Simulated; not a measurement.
**ScBr2: stable or not**

The cell was found from a structure generator's guess, not taken from experiment.

Level of theory: DFT PBE, scalar-relativistic, plane waves, PAW. Plane waves to 420 eV, a 10×6×1 mesh through Γ for the 6-atom cell and 0.10 eV Gaussian smearing; no spin polarisation.

This is a two-dimensional sheet: the third axis spans vacuum and isn't periodic.

```
Sc Br
1.0
     3.96847    0.00000    0.00000
     0.00000    6.30411    0.00000
     0.00000    0.00000   32.28295
Sc Br
2 4
Direct
  0.00000 0.00000 0.29427
  0.00000 0.50000 0.29427
  0.00000 0.75000 0.22809
  0.50000 0.75000 0.33220
  0.00000 0.25000 0.36046
  0.50000 0.25000 0.25634
```

The zero of energy is the elements' standard structures at the same level; no fitted shifts are applied. The references include crystalline Br.

Question: These tests were run: energy against the elements; random kick, then relaxation without symmetry; phonons at Γ. What do they show?

Answer:

| test | result |
| --- | --- |
| energy against the elements | −1.48 eV/atom |
| random kick, then relaxation without symmetry | returns |
| phonons at Γ | lowest optical mode 49 cm⁻¹ |

It fails none of these tests. Whether a mixture of other phases lies lower isn't tested here. Phonons away from Γ weren't computed.

The reference form of Br is held partly by dispersion forces, which this level lacks. The kick test ran on a coarse mesh. The run for the phonons used a 10×6×1 k mesh and Fermi–Dirac smearing of 0.15 eV.

Wall times, where recorded: PBE single point (2 runs, 6 atoms), 5.7 to 24 s each; PBE cell relaxation (6 atoms), 40 s; PBE phonon run, 9.9 min. They ran on 4 threads of Arm Neoverse V1. Launch command: `dft run input.yaml --threads 4 --pin off --max-ram 8192MiB --backend cpu --events-out ev --progress --plain --runs-dir out`. Each time covers all that its run computed. The hosts were shared with other jobs. The program was a development build.
